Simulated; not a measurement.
# ThN (PbO type): a single-point run

Wanted: a converged single-point run for ThN (PbO type), and a check of what comes out. The structure is shown as the input types it.

Program: an electronic-structure code. Level of theory: DFT LDA, scalar-relativistic, plane waves, PAW. These are calculated values, not measurements.

2 further runs of the same task are left out: 2 that didn't finish.

### 1 The starting structure

The structure is tetragonal, space group P4/nmm (No. 129). The conventional cell has a = 4.087 Å, b = 4.087 Å, c = 5.819 Å, α = 90.00°, β = 90.00°, γ = 90.00°. Around Th (site symmetry 4mm) lie 4 N at 2.32 Å. Around N (site symmetry -4m2) lie 4 Th at 2.32 Å.

As a file:

```
Th N
1.0
     4.08666    0.00000    0.00000
     0.00000    4.08666    0.00000
     0.00000    0.00000    5.81857
Th N
2 2
Cartesian
  2.0433 0.0000 1.0969
  0.0000 2.0433 4.7217
  0.0000 0.0000 0.0000
  2.0433 2.0433 0.0000
```

### 2 Running it

Contents of input.yaml:

```yaml
crystal:
  lattice:
    - [4.0866613378, 0.0, 0.0]
    - [0.0, 4.0866613378, 0.0]
    - [0.0, 0.0, 5.8185709441]
  atoms:
    - { symbol: Th, position: [0.5, 0.0, 0.1885159859] }
    - { symbol: Th, position: [0.0, 0.5, 0.8114840141] }
    - { symbol: "N", position: [0.0, 0.0, 0.0] }
    - { symbol: "N", position: [0.5, 0.5, 0.0] }
basis:
  ecutwfc: 420
  ecutrho_ratio: 4
kpoints:
  mp_grid: { grid: [8, 8, 6] }
hamiltonian:
  xc: lda
scf:
  occupations: { method: gaussian, width: 0.05 }
  convergence: { dr2_threshold: 1.0e-14 }
  max_iter: 75
output:
  forces: true
  stress: true
```

Started as:

```
> dft run input.yaml --threads 4 --pin off --max-ram 4096MiB --backend cpu --events-out ev --progress --plain --runs-dir out
```

Q: Will this input give a usable result? If not, why, and what should change?

The run converged and reported no error. Convergence says nothing about whether the input makes sense.

The suspect setting: scf.convergence.dr2_threshold is 1.0e-14. What could go wrong: threshold needlessly tight. Once met, so tight a threshold does no harm; it costs cycles.

To check: delete scf.convergence.dr2_threshold (the default then holds).

Time and hardware: of two timed runs behind this (inputs of 4 atoms), the shorter needed 5.8 s of wall time and the longer 19 s, on 4 threads of Arm Neoverse N1. For example: LDA single point, 19 s. The hosts were shared, and the program was a development build.
